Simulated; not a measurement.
Method: DFT PBE, scalar-relativistic, plane waves, PAW. All cells share a 420 eV cutoff and Γ-centred k meshes spaced at most about 0.3 Å⁻¹ (about 0.25 or finer for metals, 2π included). No spin polarisation.

These are static total energies at zero pressure.

Compare these two cells of Sc6As, each relaxed at this level.

A. Space group P6/mmm (No. 191), hexagonal, a = 5.967 Å, c = 5.406 Å. Sc on a site of symmetry -6m2 has 6 Sc at 3.21 Å and 6 Sc at 3.44 Å; around Sc on a site of symmetry mmm lie 2 As at 2.98 Å, 4 Sc at 2.98 Å and 4 Sc at 3.21 Å; Sc on a site of symmetry 6/mmm is surrounded by 2 As at 2.70 Å and 6 Sc at 3.44 Å; As has 2 Sc at 2.70 Å and 6 Sc at 2.98 Å.

B. Space group I4/mcm (No. 140), tetragonal, a = 11.126 Å, c = 5.289 Å. Sc on a site of symmetry m2m is surrounded by 2 Sc at 3.10 Å and 11 Sc at 3.38–3.58 Å; around Sc on a site of symmetry m lie 2 As at 2.82 Å, 4 Sc at 3.10–3.17 Å and 7 Sc at 3.38–3.52 Å; As has 2 As at 2.64 Å and 8 Sc at 2.82 Å.

**Question.** Which would you expect to be lower, and how large is the difference?

**Answer.** B is lower, by 143 meV/atom. A has space group P6/mmm (No. 191), 23.8 Å³/atom and no gap on its mesh; B has space group I4/mcm (No. 140), 23.4 Å³/atom and no gap. Counting Sc atoms around As (those within 1.25 times the shortest such distance or 1.15 times the sum of covalent radii; a plus sign parts nearer from farther groups), A has As 2+6 and B has As 8. Both come from invented guesses.

Cells relaxed within their symmetry can be saddle points.
